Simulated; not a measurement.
BeZn3Te4 as one 8-atom ordering (P3m1) on the wurtzite lattice at its r2SCAN geometry, run in a plane-wave code at 2 levels of theory. Values at 0 K without nuclear motion; spin polarisation is off, and the phase may be a hypothetical one.

The r2SCAN input:
```yaml
crystal:
  lattice:
    - [4.2332687223, 0.0, 0.0]
    - [-2.1166343612, 3.6661182546, 0.0]
    - [0.0, 0.0, 13.9813665433]
  atoms:
    - { symbol: Be, position: [0.3333333333, 0.6666666667, 0.0005685361] }
    - { symbol: Zn, position: [0.3333333333, 0.6666666667, 0.500859924] }
    - { symbol: Zn, position: [0.6666666667, 0.3333333333, 0.2447441185] }
    - { symbol: Zn, position: [0.6666666667, 0.3333333333, 0.757600648] }
    - { symbol: Te, position: [0.3333333333, 0.6666666667, 0.1765420837] }
    - { symbol: Te, position: [0.3333333333, 0.6666666667, 0.6895559005] }
    - { symbol: Te, position: [0.6666666667, 0.3333333333, 0.4332567338] }
    - { symbol: Te, position: [0.6666666667, 0.3333333333, 0.9468720556] }
kpoints:
  mp_grid: { grid: [12, 12, 2] }
  band_path:
    path:
      - [0.0, 0.0, 0.0]
      - [0.5, 0.0, 0.0]
      - [0.3333333333, 0.3333333333, 0.0]
      - [0.0, 0.0, 0.5]
      - [0.5, 0.0, 0.5]
      - [0.3333333333, 0.3333333333, 0.5]
    npoints: 1
hamiltonian:
  xc: r2scan
scf:
  occupations: { method: fixed }
  n_extra_bands: 6
output:
  forces: true
  stress: true
  eigenvalues: true
```

Main results, then, where recorded, the levels near the gap in eV from the Fermi energy (columns number the bands from 0), one row a point of the path (Γ, M, K, A, L, H):
```
Crystal: 8 atoms, lattice volume = 216.986 Å³
Symmetry: 6 space group operations
Space group: P3m1 (ITA 156)
```
```
Basis set: ecut = 500 eV, 5553 PW (Γ)
k-points: 38 of 288 (time reversal used)
SCF 1 converged in 9 iterations: F = -38053.758767 eV  dr2 = 1.94e-8
Free energy (F): -38053.758767 eV
Fermi energy:    6.867669 eV
--- Forces (eV/Å), atoms counted from 1 ---
  atom   1  Be      0.00000      0.00000      0.00042
  atom   2  Zn      0.00000      0.00000    -0.00470
  atom   3  Zn      0.00000      0.00000    -0.00466
  atom   4  Zn      0.00000      0.00000    -0.00470
  atom   5  Te      0.00000      0.00000      0.00391
  atom   6  Te      0.00000      0.00000      0.00570
  atom   7  Te      0.00000      0.00000      0.00419
  atom   8  Te      0.00000      0.00000    -0.00019
--- Stress (GPa, compression-positive) ---
       -0.041986       0.000000       0.000000
        0.000000      -0.041986       0.000000
        0.000000       0.000000      -0.001283
  P = ⅓ Tr σ = -0.0284 GPa (-0.284 kbar)
```
```tsv
band_46	band_47	band_48	band_49	band_50	band_51	band_52	band_53
-0.463	-0.463	-0.254	0.000	0.000	2.088	2.340	2.832
-1.964	-1.869	-1.807	-1.673	-1.004	2.250	2.438	2.584
-2.663	-2.656	-2.386	-1.653	-1.473	3.002	3.011	3.288
-0.764	-0.243	-0.243	-0.115	-0.115	2.318	2.467	2.982
-2.078	-1.810	-1.601	-1.318	-1.198	2.252	2.444	2.640
-2.648	-2.270	-2.190	-2.037	-1.967	3.631	3.669	3.894
```

r2SCAN gives a direct gap of 2.09 eV at Γ.

HSE06. Against the first input these blocks differ (the band path and keys that only write files left aside):
```yaml
kpoints:
  mp_grid: { grid: [6, 6, 2] }
hamiltonian:
  xc: hse06
```

```
Basis set: ecut = 420 eV, 4217 PW (Γ)
k-points: 14 of 72 (time reversal used)
SCF 1 stopped early in 4 iterations: F = -37972.937701 eV  dr2 = 7.63e-5
Exchange kernel: α = 0.2500, screened, ω = 0.2079 Å⁻¹, Wigner–Seitz truncation, v(0) = 1046.8650 eV·Å³, q-mesh 6×6×2
SCF 2 stopped early in 9 iterations: F = -37991.430810 eV  dr2 = 7.85e-6
hybrid outer 1: dexx = +4.264e-2 eV, tail = 3.22e-4 eV
SCF 3 converged in 7 iterations: F = -37991.429683 eV  dr2 = 1.80e-9
hybrid outer 2: dexx = +5.157e-6 eV, tail = 8.96e-8 eV, Δε = 4.18e-3 eV, ΔF = 2.83e-2 eV/Å
SCF 4 converged in 2 iterations: F = -37991.429683 eV  dr2 = 1.01e-9
hybrid outer 3: dexx = +2.025e-9 eV, tail = 2.53e-9 eV, Δε = 1.15e-4 eV, ΔF = 7.23e-5 eV/Å
Free energy (F): -37991.429683 eV
Fermi energy:    6.603285 eV
--- Forces (eV/Å), atoms counted from 1 ---
  atom   1  Be      0.00000      0.00000      0.01618
  atom   2  Zn      0.00000      0.00000      0.00107
  atom   3  Zn      0.00000      0.00000    -0.01413
  atom   4  Zn      0.00000      0.00000      0.00045
  atom   5  Te      0.00000      0.00000    -0.13690
  atom   6  Te      0.00000      0.00000      0.00561
  atom   7  Te      0.00000      0.00000    -0.00040
  atom   8  Te      0.00000      0.00000      0.12812
--- Stress (GPa, compression-positive) ---
        0.439192       0.000000       0.000000
        0.000000       0.439192       0.000000
        0.000000       0.000000       0.424264
  P = ⅓ Tr σ = 0.4342 GPa (4.342 kbar)
```
```tsv
band_46	band_47	band_48	band_49	band_50	band_51	band_52	band_53
-0.479	-0.479	-0.255	0.000	0.000	2.528	2.742	3.261
-2.037	-1.944	-1.869	-1.735	-1.047	2.681	2.889	3.033
-2.778	-2.771	-2.514	-1.703	-1.515	3.425	3.494	3.736
-0.799	-0.243	-0.243	-0.125	-0.125	2.732	2.916	3.444
-2.161	-1.865	-1.661	-1.366	-1.250	2.687	2.898	3.092
-2.788	-2.348	-2.270	-2.117	-2.033	4.063	4.111	4.418
```

HSE06 gives a direct gap of 2.53 eV at Γ. The mean stress, +0.4 GPa, is small, and the program warns that its thresholds are loose for a hybrid's stress.

Small level splittings and stresses of the hybrids carry the error of their coarser meshes.

Totals of different functionals can't be compared.

Spin-orbit coupling is left out, which matters wherever the heavy atoms make up the band edges.

The meshes of the hybrids are coarse, so their gaps aren't converged to the digits shown.

Timing: 5 timed runs behind this (inputs of 8 atoms) took 49 s to 9.3 min of wall time each (median 60 s), on 4 threads of Arm Neoverse N1. For example: r2SCAN single point, 60 s; r2SCAN relaxation, 1.9 min; HSE06 single point, 9.3 min. Launch command: `dft run input.yaml --threads 4 --pin off --max-ram 5529MiB --backend cpu --events-out ev --progress --plain --runs-dir out`. This isn't a like-for-like benchmark. The hosts were shared, and the program was a development build.
